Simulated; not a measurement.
Relaxed sheet of Nb$_{2}$C (a trial structure of the M2X type), cell area A = 8.319 Å²:

```yaml
crystal:
  lattice:
    - [3.09941, 0.00000, 0.00000]
    - [-1.54970, 2.68416, 0.00000]
    - [0.00000, 0.00000, 30.00000]
  periodic: [true, true, false]
  atoms:
    - { symbol: Nb, position: [0.33333, 0.66667, 0.53962] }
    - { symbol: Nb, position: [0.66667, 0.33333, 0.46038] }
    - { symbol: C, position: [0.00000, 0.00000, 0.50000] }
```

All numbers below come from an electronic-structure code, DFT PBE+D3(BJ), scalar-relativistic, plane waves, PAW. Settings: cutoff 420 eV, Γ-centred mesh 15×15×1 on the computed 3-atom cell, Gaussian smearing of 0.10 eV; no spin polarisation. No periodic images along c.

Under strain along x with y held, atoms relaxed, stress positive in compression; ΔE is the free energy at this smearing, of which the stress is the derivative:

```
strain (%)  σxx (N/m)  σyy (N/m)  ΔE (meV/cell) thickness (Å)
        -2      3.810      1.632          19.52          2.399
        +2     -3.375     -1.501          17.78          2.355
```

Problem. Which in-plane elastic constants follow from the stresses?

Solution. Central differences over Δε = 0.04 give C11 = 179.6 N/m from the stress along the strain and C12 = 78.3 N/m from the stress across it. The sheet is hexagonal, so C22 = C11: Poisson's ratio is C12/C11 = 0.44, Young's modulus (C11² − C12²)/C11 = 145 N/m and the shear modulus (C11 − C12)/2 = 50.6 N/m.

Problem. Do the energies agree?

Solution. The second difference [ΔE(−ε) + ΔE(+ε)]/(A·ε²) = (19.52 + 17.78) meV/(8.319 Å² × 0.0004) × 16.02 N/m per eV/Å² = 179.6 N/m should equal C11 = 179.6 N/m; they differ by 0.0 %, so the two routes agree. The stress in compression and in tension differ in size because of the third-order constants.

Problem. The unstrained thickness between the outer atoms is 2.377 Å. How does it respond?

Solution. d ln t/dε = (2.355 − 2.399)/(2.377 × 0.04) = -0.46: the sheet thins as it is stretched, as its bonds turn towards the plane.

Wall-clock times with 3 atoms in the input, where recorded: PBE+D3(BJ) cell relaxation, 40 s; PBE+D3(BJ) relaxation (3 runs), 67 to 88 s each. They ran on one thread (processor not recorded). The times give a sense of scale, and aren't a controlled comparison. The program was a development build.
